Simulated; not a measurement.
Relaxed sheet of LaTeCl:

```xyz
3
Lattice="4.2682 0.0000 0.0000 -2.1341 3.6964 0.0000 0.0000 0.0000 32.0000" Properties=species:S:1:pos:R:3 pbc="T T F"
La    0.0000    0.0000   15.9602
Te    0.0000    2.4643   17.8477
Cl    0.0000    2.4643   14.1921
```

The calculation used DFT PBE+D3(BJ), scalar-relativistic, plane waves, PAW. Cutoff 420 eV; k points 9×9×1 on the computed 3-atom cell (Γ-centred); Gaussian smearing, width 0.02 eV; no spin polarisation. No periodic images along c.

Atoms relax at each strain; gaps are the least on the k mesh and, where one was run, the band path; stress is positive in compression. Unstrained, the thickness is 3.656 Å; its gap was read on the k mesh alone and doesn't compare with the rows, so it is left out.

Question: How does it respond to strain along x (y held)?

Answer: 
```tsv
strain (%)	ΔE (meV/cell)	σxx (N/m)	σyy (N/m)	gap	thickness (Å)
-2	6.4	0.66	0.29	1.53 eV	3.684
+2	6.0	-0.60	-0.29	1.70 eV	3.629
+5	35.4	-1.38	-0.73	1.74 eV	3.593
```

Spin-orbit coupling is left out, which matters for the bands of heavy elements. Empty f levels come out too low without a Hubbard U and can form the conduction band's edge or flat bands above it. The sheet is a generated trial structure of the 1H type, which may not exist.

The stresses at ±2 % give C11 = 31 N/m along the strain and C12 = 15 N/m across it. The energy's curvature, (ΔE₊ + ΔE₋)/(ε²·A) with A = 15.78 Å², gives 31 N/m for C11.

Wall time of the runs with 3 atoms in the input, where recorded: PBE+D3(BJ) cell relaxation, 16 s; PBE+D3(BJ) relaxation (3 runs), 49 to 66 s each. They ran on 2 threads of Intel Xeon Platinum 8375C (Ice Lake). The times give a sense of scale, and aren't a controlled comparison. The hosts were shared, and the program was a development build.
